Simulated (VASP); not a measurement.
Set up this calculation in VASP 6.6.1, as the native input.

| Quantity | Value |
| --- | --- |
| Task | single point |
| Functional | LDA |
| Potentials or basis | VASP PAW LDA potentials, release 64 (Zr_sv, Si) |
| Cutoff | 520 eV |
| k mesh | 6 × 6 × 6 |
| Occupations | gaussian, width 0.05 eV |
| Spin | no spin polarisation |
| Dipole correction | no |
| Further INCAR settings | ALGO = Fast; EDIFF = 1e-06; NBANDS = 15 |

The structure of ZrSi lies in POSCAR:

```
ZrSi
1.0
    0.0000000000      2.9533783030      2.9533783030
    2.9533783030      0.0000000000      2.9533783030
    2.9533783030      2.9533783030      0.0000000000
Zr Si
1 1
Direct
    0.0000000000      0.0000000000      0.0000000000
    0.2500000000      0.2500000000      0.2500000000
```

The cell comes from a database or a generator and needn't be the stable form of this composition.

One way to write it, as run:

INCAR

```
SYSTEM = ZrSi
ALGO = Fast
EDIFF = 1E-6
ENCUT = 520
ISIF = 2
ISMEAR = 0
LASPH = .True.
LCHARG = .True.
LELF = .True.
LREAL = .False.
LVHAR = .True.
LWAVE = .False.
NBANDS = 15
NELM = 80
PREC = Accurate
SIGMA = 0.05
```

KPOINTS

```
k-points
0
Gamma
  6 6 6
  0 0 0
```

Potentials or basis: VASP PAW LDA potentials, release 64 (Zr_sv, Si).

Launch:

```console
$ cat potpaw_LDA.64/Zr_sv/POTCAR potpaw_LDA.64/Si/POTCAR > POTCAR
$ mpirun -np 1 vasp_std > vasp.out
```

It gave:

- Pressure: 1.6 GPa
- Band gap on the k mesh: none (metal or under the smearing width)

It took 15 s on 1 thread of Intel(R) Xeon(R) Platinum 8259CL CPU @ 2.50GHz (Skylake/Cascade Lake) (shared host), peak memory 0.15 GiB.
